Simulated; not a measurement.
Be₃CdS₄: competing structures

All numbers below come from DFT PBE, scalar-relativistic, plane waves, PAW. All cells share a 420 eV cutoff and Γ-centred k meshes spaced at most about 0.3 Å⁻¹ (2π included). No spin polarisation.

The zero of energy is the elements' standard structures at the same level; no fitted shifts are applied.

These are static total energies at zero pressure. The comparison covers the computed candidates alone. Kohn–Sham gaps at this level usually fall short of measured ones. The reference form of S is held partly by dispersion forces, which this level lacks.

Invented guesses were relaxed alike, and ends that match in structure were merged. ΔE counts from the first row. Coordination counts S atoms around Be and Cd (those within 1.25 times the shortest such distance or 1.15 times the sum of covalent radii, 1.27 where that leaves under three). The ends were matched against large subsets of the Crystallography Open Database and the Materials Project, so a missing match doesn't prove that a structure is unreported.

| # | reached from | type and space group | atoms | Å³/atom | coordination | ΔE (meV/atom) | gap on mesh (eV) | in databases |
| --- | --- | --- | --- | --- | --- | --- | --- | --- |
| 1 | a cell proposed by chemical analogy | Pmn2_1 (No. 31) | 16 | 16.9 | Be 4, Cd 4 | 0 | 3.22 | no match |
| 2 | a cell proposed by chemical analogy | P-4m2 (No. 115) | 8 | 16.9 | Be 4, Cd 4 | 16 | 2.83 | no match |
| 3 | a cell proposed by chemical analogy | I-42m (No. 121) | 8 | 16.9 | Be 4, Cd 4 | 18 | 3.20 | no match |
| 4 | a cell proposed by chemical analogy | P-43m (No. 215) | 8 | 17.1 | Be 4, Cd 4 | 58 | 3.25 | no match |
| 5 | MnZn3S4 type (P3m1) | P3m1 (No. 156) | 8 | 17.0 | Be 4, Cd 4 | 67 | 1.92 | no match |

The lowest: Space group Pmn2_1 (No. 31), orthorhombic, a = 7.262 Å, b = 6.250 Å, c = 5.945 Å. Around Be on a site of symmetry m lie 4 S at 2.10–2.16 Å; Be on a site of symmetry 1 has 4 S at 2.11–2.19 Å; Cd is surrounded by 4 S at 2.51–2.52 Å; S on a site of symmetry m is surrounded by 3 Be at 2.14–2.15 Å and 1 Cd at 2.52 Å; S on a site of symmetry 1 is surrounded by 3 Be at 2.10–2.14 Å and 1 Cd at 2.51 Å; 1 more site not described. Its energy over the elements is −0.914 eV/atom. It lies below the elements, which doesn't yet make it stable against other compounds or structures. An observed structure of this formula, if there is one, may be missing.

```
CELL_PARAMETERS angstrom
7.26170 0.00000 0.00000
0.00000 6.24968 0.00000
0.00000 0.00000 5.94462
ATOMIC_POSITIONS crystal
Be 0.50000 0.81517 0.99951
Be 0.74951 0.33926 0.99921
Be 0.25049 0.33926 0.99921
Be 0.00000 0.18483 0.49951
Be 0.24951 0.66074 0.49921
Be 0.75049 0.66074 0.49921
Cd 0.50000 0.16168 0.50437
Cd 0.00000 0.83832 0.00437
S 0.50000 0.78358 0.35755
S 0.77848 0.35284 0.35673
S 0.22152 0.35284 0.35673
S 0.50000 0.15400 0.92669
S 0.00000 0.21643 0.85755
S 0.27847 0.64716 0.85673
S 0.72152 0.64716 0.85673
S 0.00000 0.84600 0.42669
```

The second: Space group P-4m2 (No. 115), tetragonal, a = 3.573 Å, c = 10.598 Å. Be on a site of symmetry 2mm is surrounded by 4 S at 2.13–2.15 Å; Be on a site of symmetry -4m2 has 4 S at 2.14 Å; around Cd lie 4 S at 2.52 Å; S on its first site is surrounded by 2 Be at 2.13 Å and 2 Cd at 2.52 Å; 1 more site not described. Counting S atoms around Be and Cd, the first and the second both have Be 4, Cd 4. Cells relaxed within their symmetry can be saddle points. Some candidate types were left out of the draw beforehand, so a known form may be missing.
